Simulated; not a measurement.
Te on a La site in LaTe, calculated

Computed with a plane-wave PAW code (scalar-relativistic, PAW set soft_2): r2SCAN, no spin polarisation, 500 eV cutoff, k-mesh 2×2×2 shifted by half a step.

The relaxed host crystal (no gap at this level of theory):

```cif
data_structure
_symmetry_space_group_name_H-M 'P 1'
_symmetry_Int_Tables_number 1
_cell_length_a 4.5942
_cell_length_b 4.5942
_cell_length_c 4.5942
_cell_angle_alpha 60.000
_cell_angle_beta 60.000
_cell_angle_gamma 60.000
_cell_volume 68.57
loop_
_atom_site_label
_atom_site_type_symbol
_atom_site_fract_x
_atom_site_fract_y
_atom_site_fract_z
_atom_site_occupancy
La1 La 0.50000 0.50000 0.50000 1
Te1 Te 0.00000 0.00000 0.00000 1
```

Supercell of 32 atoms, rows of the matrix [[1,-3,1],[1,1,1],[-3,1,1]] times the cell vectors; Te on a La site at (0.500, 0.500, 0.500) in fractions of the cell above. Atoms are relaxed at the host's cell.

Distances from the Te atom (Å), by shell of the perfect crystal:

| shell | perfect crystal | relaxed, charge 0 |
| --- | --- | --- |
| 6 Te | 3.25 | 3.34 |

```csv
charge,gap of the cell on the mesh (eV)
0,0.00
```

Formation energy of the neutral defect: 5.30 eV, taking atoms from and to the elements' standard states (no corrections for gases), so it belongs to those chemical potentials alone.

Relaxed cell at charge 0:

```
LaTe Te_La charge 0
1.0
    -6.4972    6.4972   -6.4972
     6.4972    6.4972    6.4972
     6.4972   -6.4972   -6.4972
Te La
17 15
Direct
  0.2500 0.5000 0.7500
  0.2500 0.7570 0.0070
  0.0000 0.0000 0.0000
  0.5070 0.7570 0.7500
  0.7500 0.2500 0.0000
  0.2500 0.0000 0.7500
  0.5070 0.5000 0.0070
  0.9930 0.2430 0.7500
  0.7500 0.7500 0.5000
  0.5000 0.0000 0.5000
  0.7500 0.5000 0.7500
  0.0000 0.7500 0.2500
  0.2500 0.2430 0.4930
  0.9930 0.5000 0.4930
  0.7500 0.0000 0.2500
  0.5000 0.2500 0.2500
  0.2500 0.5000 0.2500
  0.9985 0.7515 0.7500
  0.5015 0.5000 0.4985
  0.7500 0.0000 0.7500
  0.2500 0.7515 0.4985
  0.5015 0.2485 0.7500
  0.9985 0.9969 0.4985
  0.7500 0.5000 0.2500
  0.5015 0.7515 0.2531
  0.7469 0.2485 0.4985
  0.9985 0.5000 0.0015
  0.2500 0.0000 0.2500
  0.9985 0.2485 0.2469
  0.7531 0.7515 0.0015
  0.5015 0.0031 0.0015
  0.2500 0.2485 0.0015
```

Caveats: small supercell, so energies and levels can be off by tenths of an eV; the atoms kept the symmetry of the start, so a distorted state could lie lower.

Wall times, where recorded: r2SCAN cell relaxation (2 atoms), 4.2 s; r2SCAN single point (32 atoms), 15 s; r2SCAN relaxation (32 atoms), 91 s. They ran on 8 threads of Arm Neoverse V1. Launch command: `dft run input.yaml --threads 8 --pin off --max-ram 14336MiB --backend cpu --events-out ev --progress --plain --runs-dir out`. This isn't a like-for-like benchmark. The machines were shared, and the program was a development build.
